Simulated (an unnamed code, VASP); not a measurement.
**TiTe: VASP beside the unnamed code**

```
CELL_PARAMETERS angstrom
0.00000 3.35416 3.35416
3.35416 0.00000 3.35416
3.35416 3.35416 0.00000
ATOMIC_POSITIONS crystal
Ti 0.00000 0.00000 0.00000
Te 0.25000 0.25000 0.25000
```

Change from the starting cell: volume scaled by 1.04.

Alike in both runs: task single point; functional PBE; k mesh 7 × 7 × 7; occupations fermi-dirac, width 0.05 eV; no spin polarisation.

|  | VASP | unnamed code |
| --- | --- | --- |
| version | VASP 6.6.1 | unnamed code |
| potentials or method | VASP PAW PBE potentials, release 64 (Ti_sv, Te) | unnamed-code PAW |
| plane-wave cutoff (eV) | 520 | 420 |
| valence electrons in the cell | 18 | 28 |

```tsv
	VASP	unnamed code	unnamed code less VASP
gap on the k mesh at the Fermi level (eV)	none	none	-
pressure (GPa)	-7.0	-7.0	-0.02
```

A gap of «none» marks a metal or a gap that the smearing closes. With one functional, cell and mesh, what is left measures potentials, basis and numerics. The two sets of potentials don't hold the same shells in valence.

The runs have no spin-orbit coupling, so splittings on Te are missing.

How long it took:

- unnamed code: 1.8 s of wall time on 1 thread of an Intel Xeon at 2.3 GHz, started by `dft run input.yaml --threads 1 --pin off --max-ram 3584MiB --backend cpu --events-out ev --progress --plain --runs-dir out`.

Each run was timed once on a host shared with other jobs, which can slow it. A run may also have computed things that aren't shown. The unnamed code was a development build.
